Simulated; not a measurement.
# ThTe (CsCl type): how the settings move a single-point run

How sensitive is a single-point run of ThTe (CsCl type) to its settings? A reference run comes first, then four runs with altered input.

Method: reference: DFT PBE, spin-orbit coupling, plane waves, PAW.

2 further runs of the same task are left out: 2 that didn't finish.

## Step 1: The structure to begin with

Symmetry: Pm-3m, No. 221, cubic system. Conventional cell: a = 3.853 Å, b = 3.853 Å, c = 3.853 Å, α = 90.00°, β = 90.00°, γ = 90.00°. Th (site symmetry m-3m) is surrounded by 8 Te at 3.34 Å. Te (site symmetry m-3m) is surrounded by 8 Th at 3.34 Å.

Coordinates:

```xyz
2
Lattice="3.8527 0.0000 0.0000 0.0000 3.8527 0.0000 0.0000 0.0000 3.8527" Properties=species:S:1:pos:R:3 pbc="T T T"
Th    0.0000    0.0000    0.0000
Te    1.9263    1.9263    1.9263
```

## Step 2: Reference

input.yaml reads:

```yaml
crystal:
  lattice:
    - [3.8526815493, 0.0, 0.0]
    - [0.0, 3.8526815493, 0.0]
    - [0.0, 0.0, 3.8526815493]
  atoms:
    - { symbol: Th, position: [0.0, 0.0, 0.0] }
    - { symbol: Te, position: [0.5, 0.5, 0.5] }
basis:
  ecutwfc: 420
  ecutrho_ratio: 4
kpoints:
  mp_grid: { grid: [10, 10, 10] }
hamiltonian:
  xc: pbe
scf:
  occupations: { method: gaussian, width: 0.05 }
output:
  forces: true
  stress: true
  eigenvalues: true
  populations: true
  hubbard: { sites: [{ species: Th, l: f }] }
magnetization:
  noncollinear: true
  spin_orbit: true
```

Command:

```
dft run input.yaml --threads 4 --pin off --max-ram 8192MiB --backend cpu --events-out ev --progress --plain --runs-dir out
```

## Step 3: Changed: occupations.method cold, occupations.width 0.15, dr2_threshold 1.0e-06

Edit input.yaml of step 2 so:

```diff
@@ -16,3 +16,4 @@
 scf:
-  occupations: { method: gaussian, width: 0.05 }
+  occupations: { method: cold, width: 0.15 }
+  convergence: { dr2_threshold: 1.0e-06 }
 output:
@@ -20,5 +21,6 @@
   stress: true
-  eigenvalues: true
-  populations: true
-  hubbard: { sites: [{ species: Th, l: f }] }
+  write_density: true
+  write_potential: true
+  elf: true
+  volumetric_format: npy
 magnetization:
```

## Step 4: Variant: xc lda, mixing.algorithm anderson, mixing.beta 0.5, mixing.ndim 8

Edit input.yaml of step 2 so:

```diff
@@ -14,5 +14,6 @@
 hamiltonian:
-  xc: pbe
+  xc: lda
 scf:
   occupations: { method: gaussian, width: 0.05 }
+  mixing: { algorithm: anderson, beta: 0.5, ndim: 8 }
 output:
@@ -20,5 +21,6 @@
   stress: true
-  eigenvalues: true
-  populations: true
-  hubbard: { sites: [{ species: Th, l: f }] }
+  write_density: true
+  write_potential: true
+  elf: true
+  volumetric_format: npy
 magnetization:
```

## Step 5: Variant: dispersion d3bj, preconditioner local_kerker

Edit input.yaml of step 2 so:

```diff
@@ -15,4 +15,6 @@
   xc: pbe
+  dispersion: d3bj
 scf:
   occupations: { method: gaussian, width: 0.05 }
+  mixing: { preconditioner: local_kerker }
 output:
@@ -20,5 +22,6 @@
   stress: true
-  eigenvalues: true
-  populations: true
-  hubbard: { sites: [{ species: Th, l: f }] }
+  write_density: true
+  write_potential: true
+  elf: true
+  volumetric_format: npy
 magnetization:
```

## Step 6: Changing settings: mp_grid.grid [3, 3, 3], occupations.method fermi_dirac, occupations.width 0.001, eigensolver.kind davidson

input.yaml reads:

```yaml
crystal:
  lattice:
    - [3.8526815493, 0.0, 0.0]
    - [0.0, 3.8526815493, 0.0]
    - [0.0, 0.0, 3.8526815493]
  atoms:
    - { symbol: Th, position: [0.0, 0.0, 0.0] }
    - { symbol: Te, position: [0.5, 0.5, 0.5] }
basis:
  ecutwfc: 420
  ecutrho_ratio: 4
kpoints:
  mp_grid: { grid: [3, 3, 3] }
hamiltonian:
  xc: pbe
scf:
  occupations: { method: fermi_dirac, width: 0.001 }
  eigensolver: { kind: davidson }
output:
  forces: true
  stress: true
magnetization:
  noncollinear: true
  spin_orbit: true
```

What does the calculation give? Wanted: for each run, ending; energy change; pressure; gap; force.

The runs gave:

```
                                                                                                          run     ending                                     energy change  pressure (GPa)  gap (eV)  force (eV/Å)  cycles   time
                                                                                                    reference  converged                                                 0            -0.1      0.00          0.00       7  6.1 s
                                    1: occupations.method cold, occupations.width 0.15, dr2_threshold 1.0e-06  converged                               -0.2 meV/atom (σ→0)            -0.1      0.00          0.00       7  6.4 s
                                         2: xc lda, mixing.algorithm anderson, mixing.beta 0.5, mixing.ndim 8  converged                                    not comparable            -5.1      0.00          0.00       9  9.4 s
                                                              3: dispersion d3bj, preconditioner local_kerker  converged  -553.2 meV/atom (offset of the dispersion model)            -3.2      0.00          0.00       7  7.3 s
4: mp_grid.grid [3, 3, 3], occupations.method fermi_dirac, occupations.width 0.001, eigensolver.kind davidson  converged                             +102.1 meV/atom (σ→0)             1.2      0.00          0.00      10  1.8 s
```

Times don't compare one to one where runs were asked for different outputs or read a saved state (see the inputs); cycles may leave out searches for a lower state.

Residual by cycle in the longest SCF loop of each run; runs are numbered as in the table. The quantity is the density residual dr2, in eV.

```
cycle  reference   run 1    run 2   run 3    run 4
    1       1.99    1.99     1.92    1.99     1.72
    2       1.01    1.01    0.489   0.943    0.787
    3     0.0244  0.0243   0.0214  0.0149   0.0496
    4     6.7e-4  6.7e-4  0.00105  3.1e-4  0.00561
    5     4.8e-5  4.8e-5   1.7e-4  8.3e-6  0.00131
    6     1.2e-6  1.2e-6   1.7e-5  1.2e-7   1.3e-4
    7     3.3e-8  3.3e-8   5.9e-7  7.9e-9   4.0e-5
    8          -       -   2.0e-7       -   5.1e-7
    9          -       -   1.2e-8       -   1.3e-7
   10          -       -        -       -   1.5e-8
```

**Reading.** Of the converged runs whose energies compare with the reference's, «mp_grid.grid [3, 3, 3], occupations.method fermi_dirac, occupations.width 0.001, eigensolver.kind davidson» moves the energy most (+102.1 meV/atom).

Cost: 5 timed runs behind this (inputs of 2 atoms) took 1.8 to 9.4 s of wall time each (median 6.4 s), on 4 threads of Intel Xeon Platinum 8488C (Sapphire Rapids). Among them: PBE single point with spin-orbit coupling, 6.1 s. The hosts were shared, and the program was a development build.
